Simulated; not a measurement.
**Formation energy of antiNiAs-structured GdS**

The computed numbers are results of PBEsol, scalar-relativistic (collinear spin) in a plane-wave PAW code at 420 eV, Γ-centred 8×8×6 mesh, 0.05 eV Gaussian smearing; PAW files: the program's generated set soft_2.

This is a trial structure: such lanthanide and actinide compounds mostly take the rock-salt structure.

It takes space group P6_3/mmc (No. 194, hexagonal). Conventional cell: a = 3.834 Å, b = 3.834 Å, c = 6.673 Å, α = 90.00°, β = 90.00°, γ = 120.00°. Around Gd (site symmetry -6m2) lie 6 S at 2.77 Å. Around S (site symmetry -3m) lie 6 Gd at 2.77 Å. (Shells end 15 % past the nearest neighbour.)

The elements were computed in their standard states with the same datasets, cutoff and functional. The compound's run is ferromagnetic, with site spin moments Gd 6.83 μB. Absolute energies hang on the potentials; compare differences alone.

Energy of the relaxed cell (4 atoms, smearing extrapolated to zero): -20234.236 eV. Elements, in eV/atom: Gd -9227.984, S -884.892.

Problem. What is the formation energy?

Solution. [-20234.236 − (2 × -9227.984 + 2 × -884.892)] / 4 = -2.12 eV/atom, or -205 kJ per mole of atoms.

The value is for 0 K, without zero-point energy. Uncorrected semilocal values for oxides, chalcogenides and halides often miss by tenths of an eV an atom. A negative value shows stability against the elements alone, not against other compounds or structures.

Without a U the 4f levels of Gd lie too near the Fermi level, so their share of the states there, and what hangs on it, is overstated. No spin–orbit coupling, a notable omission for heavy elements. The run wasn't fully tested for a lower electronic state. The program found that the saved state from which it went on wasn't the lowest. Site moments are of spin, integrated over atomic spheres. Only parallel moments were tried, so the real magnetic order may be another.

Cost: the run behind this (4 atoms in its input, 2 SCF iterations) took 22 s (wall time) on 4 threads (processor not recorded). The program was a development build.
